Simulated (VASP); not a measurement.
# Cr: exchange constants from collinear orders

Cr, Im-3m (no. 229), 8 atoms in the cell. PBE, collinear orders mapped on a Heisenberg model; PAW potentials Cr_pv (PBE set).

Supercell matrix: 2, 0, 0, 0, 2, 0, 0, 0, 2; U: none.

## Input

INCAR.step1:
```
PREC     = Accurate       # precision mode
ENCUT    = 450            # plane-wave cutoff, eV
EDIFF    = 1E-6           # SCF threshold, eV
NELM     = 200            # most SCF steps
ALGO     = Normal         # electronic algorithm
ISMEAR   = 1              # smearing method
SIGMA    = 0.1            # smearing width, eV
LREAL    = F              # projectors in reciprocal space
LASPH    = T              # aspherical terms in the spheres
LMAXMIX  = 4              # l up to which the mixer works
LORBIT   = 11             # projections on sites
LWAVE    = F              # write WAVECAR
LCHARG   = F              # write CHGCAR
GGA      = PE             # functional
ISPIN    = 2              # spin polarisation
AMIX     = 0.2          
BMIX     = 1E-4         
AMIX_MAG = 0.8          
BMIX_MAG = 1E-4         
MAGMOM   = 3.5 3.5 3.5 3.5 3.5 3.5 3.5 3.5 # initial moments
```

INCAR.step2, as INCAR.step1 but for:
```
- MAGMOM = 3.5 3.5 3.5 3.5 3.5 3.5 3.5 3.5
+ MAGMOM = 3.5 3.5 3.5 3.5 -3.5 -3.5 -3.5 -3.5
```

INCAR.step3 to INCAR.step5 change the same tag again: MAGMOM = 3.5 -3.5 -3.5 3.5 -3.5 3.5 3.5 -3.5, 3.5 3.5 3.5 -3.5 3.5 -3.5 -3.5 -3.5, 3.5 3.5 3.5 3.5 3.5 -3.5 -3.5 -3.5.

KPOINTS:
```
k-points
0
Gamma
  8 8 8
```

POSCAR:
```
Cr
1.0
   -2.9688993552      2.9688993552      2.9688993552
    2.9688993552     -2.9688993552      2.9688993552
    2.9688993552      2.9688993552     -2.9688993552
Cr
8
Direct
    0.0000000000      0.0000000000      0.0000000000
    0.0000000000      0.0000000000      0.5000000000
    0.0000000000      0.5000000000      0.0000000000
    0.0000000000      0.5000000000      0.5000000000
    0.5000000000      0.0000000000      0.0000000000
    0.5000000000      0.0000000000      0.5000000000
    0.5000000000      0.5000000000      0.0000000000
    0.5000000000      0.5000000000      0.5000000000
```

Commands (each step's output is kept before the next begins):
```
cat potpaw_PBE.64/Cr_pv/POTCAR > POTCAR
cp INCAR.step1 INCAR
mpirun -np 4 vasp_std > vasp.out
rm WAVECAR CHG
cp INCAR.step2 INCAR
mpirun -np 4 vasp_std > vasp.out
rm WAVECAR CHG
cp INCAR.step3 INCAR
mpirun -np 4 vasp_std > vasp.out
rm WAVECAR CHG
cp INCAR.step4 INCAR
mpirun -np 4 vasp_std > vasp.out
rm WAVECAR CHG
cp INCAR.step5 INCAR
mpirun -np 4 vasp_std > vasp.out
```

## Result

- Lowest order (signs of the moments, atom by atom): +--+-++-

Magnetic orders; + and - are the signs of the moments in the order of the atoms:

| Order of the moments | Energy (meV per magnetic atom) | Moment (muB) | Gap (eV) | Order kept, with moments over 0.3 muB |
|---|---|---|---|---|
| parallel | 0.0 | 0.00 | 0.00 | no |
| ++++---- | 0.0 | 0.00 | 0.00 | no |
| +--+-++- | -86.1 | 1.82 | 0.00 | yes |
| +++-+--- | -86.1 | 1.82 | 0.00 | no |
| +++++--- | -86.1 | 1.82 | 0.00 | no |

Limits: In all orders but one at most, moments turn over or end below 0.3 muB, so no exchange constants are given; only collinear orders were run.

VASP 6.6.1 took 1177 s on 4 cores (Intel Xeon Platinum 8259CL @ 2.50GHz (Skylake/Cascade Lake)), a shared host.
